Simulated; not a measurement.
The calculation used DFT PBE, scalar-relativistic, plane waves, PAW. Settings: cutoff 420 eV, Γ-centred meshes spaced at most about 0.3 Å⁻¹, and about 0.25 Å⁻¹ or finer for metals (2π included), Gaussian smearing. Spin is collinear in cells that carry moments; the others ran without spin or lost their moments.

Temperature and zero-point effects are left out.

Two forms of MoRu3W were relaxed alike.

A. (parallel moments up to 1.9 μB)

```xyz
5
Lattice="4.5431 0.0000 0.0000 0.0000 4.5431 0.0000 0.0000 0.0000 4.5431" Properties=species:S:1:pos:R:3 pbc="T T T"
Mo    0.0000    0.0000    0.0000
Ru    0.0000    2.2716    0.0000
Ru    0.0000    0.0000    2.2716
Ru    2.2716    0.0000    0.0000
W     2.2716    2.2716    2.2716
```

B. (no moments)

```xyz
5
Lattice="4.5287 0.0000 0.0000 0.0000 4.5287 0.0000 0.0000 0.0000 4.5287" Properties=species:S:1:pos:R:3 pbc="T T T"
Mo    2.2643    2.2643    2.2643
Ru    0.0000    2.2643    2.2643
Ru    2.2643    0.0000    2.2643
Ru    2.2643    2.2643    0.0000
W     0.0000    0.0000    0.0000
```

Problem. Which magnetic state is lower, and by how much?

Solution. A is lower, by 28 meV/atom. The two are one arrangement of atoms in two magnetic states, so this is the energy between those states, with the strain that each brings. A has the antiperovskite type, space group Pm-3m (No. 221), 18.8 Å³/atom and no gap on its mesh; B has the antiperovskite type, space group Pm-3m (No. 221), 18.6 Å³/atom and no gap. Even the lower one lies +1.93 eV/atom against the reference forms of the elements (uncorrected), so neither is stable at this level. In A, Mo is surrounded by 6 Ru at 2.27 Å; Ru has 2 Mo at 2.27 Å, 4 W at 3.21 Å and 8 Ru at 3.21 Å; W is surrounded by 12 Ru at 3.21 Å. In B, around Mo lie 6 Ru at 2.26 Å; around Ru lie 2 Mo at 2.26 Å, 4 W at 3.20 Å and 8 Ru at 3.20 Å; W has 12 Ru at 3.20 Å. Both come from invented guesses. The lowest form computed isn't among them: it has the antiperovskite type, space group Pm-3m (No. 221), 19.7 Å³/atom and lies 105 meV/atom below the best shown.

The k mesh leaves some 4 meV/atom of noise in the energy of each metallic cell. These runs have no spin–orbit coupling, which can matter for W. Another magnetic order may lie lower.
